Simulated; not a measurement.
Method: DFT PBE, scalar-relativistic, plane waves, PAW. Several structures of RbSi₂ were relaxed, and the powder pattern of one of them was computed from 10° to 70° in 2θ (λ = 1.5406 Å; lines under 1 % are left out).

Cu Kα1 powder pattern (kinematic, no thermal factors).
```csv
2θ (°),relative intensity
14.62,5
25.89,18
29.50,23
29.86,100
39.65,17
44.90,1
45.66,23
48.21,2
52.55,18
53.24,2
55.30,22
55.52,16
61.21,2
62.04,4
65.97,2
67.59,6
```

Question: Which structure gives it?
A.

Space group I4_1/amd:1 (No. 141). a = 4.827 Å, b = 4.827 Å, c = 14.108 Å, α = 90.00°, β = 90.00°, γ = 90.00°
```json
{"atom": "Rb", "site": "4a", "symmetry": "-4m2", "x": "0.0000", "y": "0.0000", "z": "0.0000"}
{"atom": "Si", "site": "8e", "symmetry": "2mm.", "x": "0.0000", "y": "0.0000", "z": "0.4149"}
```

B.

Space group R3m:H (No. 160). a = 3.957 Å, b = 3.957 Å, c = 18.749 Å, α = 90.00°, β = 90.00°, γ = 120.00°
| atom | site | symmetry | x | y | z |
| --- | --- | --- | --- | --- | --- |
| Rb | 3a | 3m | 0.0000 | 0.0000 | 0.0045 |
| Si | 3a | 3m | 0.6667 | 0.3333 | 0.1467 |
| Si | 3a | 3m | 0.3333 | 0.6667 | 0.1821 |

C.

Space group Fd-3m:1 (No. 227). a = 8.138 Å, b = 8.138 Å, c = 8.138 Å, α = 90.00°, β = 90.00°, γ = 90.00°
```json
{"atom": "Rb", "site": "8a", "symmetry": "-43m", "x": "0.5000", "y": "0.0000", "z": "0.5000"}
{"atom": "Si", "site": "16d", "symmetry": ".-3m", "x": "0.1250", "y": "0.6250", "z": "0.1250"}
```

D.

Space group P-3m1 (No. 164). a = 3.970 Å, b = 3.970 Å, c = 6.052 Å, α = 90.00°, β = 90.00°, γ = 120.00°
```json
{"atom": "Rb", "site": "1a", "symmetry": "-3m.", "x": "0.0000", "y": "0.0000", "z": "0.0000"}
{"atom": "Si", "site": "2d", "symmetry": "3m.", "x": "0.3333", "y": "0.6667", "z": "0.4491"}
```

Answer: D. Its strongest line, at 2θ = 29.86°, has d = λ/(2 sin θ) = 2.990 Å and is the (1 0 1) reflection of the conventional P-3m1 cell with a = 3.970 Å, c = 6.052 Å. The others have their strongest lines at 29.0° (A); 32.3° (B); 36.6° (C).

The cells needn't be stable.
